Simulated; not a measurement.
**NaYSe2 (ordering on rocksalt) under strain**

NaYSe2 as one 4-atom ordering (R-3m) on the rocksalt lattice, relaxed with r2SCAN. Space group R-3m (No. 166), trigonal; a = 4.133 Å, c = 20.774 Å in the conventional setting, 25.61 Å³ an atom. Around Na lie 6 Se at 3.03 Å; around Y lie 6 Se at 2.87 Å; around Se lie 3 Y at 2.87 Å and 3 Na at 3.03 Å.

The axes x, y and z are those of this cell:
```
Na Y Se
1.0
     2.06648    1.19308    6.92478
    -2.06648    1.19308    6.92478
     0.00000   -2.38616    6.92478
Na Y Se
1 1 2
Direct
  0.00000 0.00000 0.00000
  0.50000 0.50000 0.50000
  0.24371 0.24371 0.24371
  0.75629 0.75629 0.75629
```

Unstrained: PBE gives an indirect gap of 1.864 eV, from Γ to F; the least direct gap is 2.787 eV at F. The r2SCAN gap is indirect, 2.290 eV (Γ to F), below the direct gap of 3.234 eV at F. Meshes: PBE 8×8×8, r2SCAN 8×8×8. Strains are changes of length per length. After each strain the atoms were relaxed again with r2SCAN within the symmetry that the strain leaves, so tilts or polar shifts that break it weren't tested; points keep the names that they have in the unstrained zone. No spin polarisation and no zero-point or thermal motion; the cell was built from a prototype and may be hypothetical.

Changes of the least gap in eV (an overlap counts as a negative gap):
```json
{"strain": "epitaxial +3.04 % in the xy plane, free normal strain -2.15 %", "volume change (%)": "+3.9", "space group": "R-3m", "PBE": "+0.095", "r2SCAN": "+0.082", "energy rise, r2SCAN (meV/atom)": "15.2"}
```

Epitaxial +3.04 % in the xy plane, free normal strain -2.15 %. r2SCAN: the gap goes from 2.290 to 2.372 eV (+0.082 eV); with r2SCAN the top three valence levels at Γ, grouped 2+1 from the top over 147 meV, become 1+2 over 133 meV. Stress change with r2SCAN, compression positive: xx -2.89, yy -2.89, zz +0.01 GPa.

Spin-orbit coupling is left out.

The splittings at Γ are without spin-orbit coupling, which regroups them where it is of like size or larger.

Wall time of the runs with 4 atoms in the input: PBE single point (2 runs), 3.5 to 12 s each; r2SCAN single point (2 runs), 8.8 to 32 s each. They ran on 2 to 4 threads (processor not recorded). Each time covers all that its run computed. The program was a development build.
